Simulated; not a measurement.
Theory: DFT PBE, scalar-relativistic, plane waves, PAW. All cells share a 420 eV cutoff and Γ-centred k meshes spaced at most about 0.3 Å⁻¹ (2π included). No spin polarisation.

All energies are static (0 K, no zero-point motion).

Two relaxed structures of PdPt3S8:

A.

```xyz
12
Lattice="7.1444 0.0000 0.0000 -3.5722 6.1872 0.0000 0.0000 0.0000 6.4599" Properties=species:S:1:pos:R:3 pbc="T T T"
Pd    0.0000    0.0000    0.0000
Pt   -1.7861    3.0936    0.0000
Pt    1.7861    3.0936    0.0000
Pt    3.5722    0.0000    0.0000
S     0.0000    4.1248    5.2294
S     1.7910    1.0340    5.2294
S     3.5722    4.1192    5.2294
S     5.3534    1.0340    5.2294
S    -1.7812    5.1532    1.2305
S     0.0000    2.0680    1.2305
S     1.7812    5.1532    1.2305
S     3.5722    2.0624    1.2306
```

B.

```xyz
12
Lattice="6.1878 0.0000 0.0000 0.0000 3.5728 0.0000 -0.0106 0.0000 12.6363" Properties=species:S:1:pos:R:3 pbc="T T T"
Pd   -0.0053    0.0000    6.3182
Pt    0.0000    0.0000    0.0000
Pt    3.0939    1.7864    0.0000
Pt    3.0886    1.7864    6.3182
S     2.0626    0.0000    1.2296
S     2.0628    0.0000    7.5483
S     5.1566    1.7864    1.2295
S     5.1462    1.7864    7.5485
S     1.0310    1.7864    5.0879
S     1.0207    1.7864   11.4068
S     4.1145    0.0000    5.0881
S     4.1146    0.0000   11.4067
```

Question: Which arrangement of the elements on these sites is preferred, and by what margin?

Answer: They are level within the accuracy (under 1 meV/atom apart). The two share one framework of sites and differ in which element sits where. A has Pd and Pt ordered on cadmium iodide sites, space group P-3m1 (No. 164), 23.8 Å³/atom and a gap of 1.09 eV on its mesh; B has Pd and Pt ordered on cadmium iodide sites, space group P2/m (No. 10), 23.3 Å³/atom and a gap of 0.95 eV. Counting S atoms around Pd and Pt (those within 1.25 times the shortest such distance or 1.15 times the sum of covalent radii, 1.27 where that leaves under three), A and B both have Pd 6, Pt 6. Both come from invented guesses. Shaken at random and relaxed again, B came back. Checks on A: no imaginary mode at Γ (other wave vectors untested). Checks on B: no imaginary mode on a 1×2×1 q mesh.

No dispersion correction is applied, so the spacing and binding between layers, chains or molecules are poorly described (P-3m1, P2/m), and this can change margins and order among such cells. These runs have no spin–orbit coupling, which can matter for Pt. Kohn–Sham gaps at this level usually fall short of measured ones.
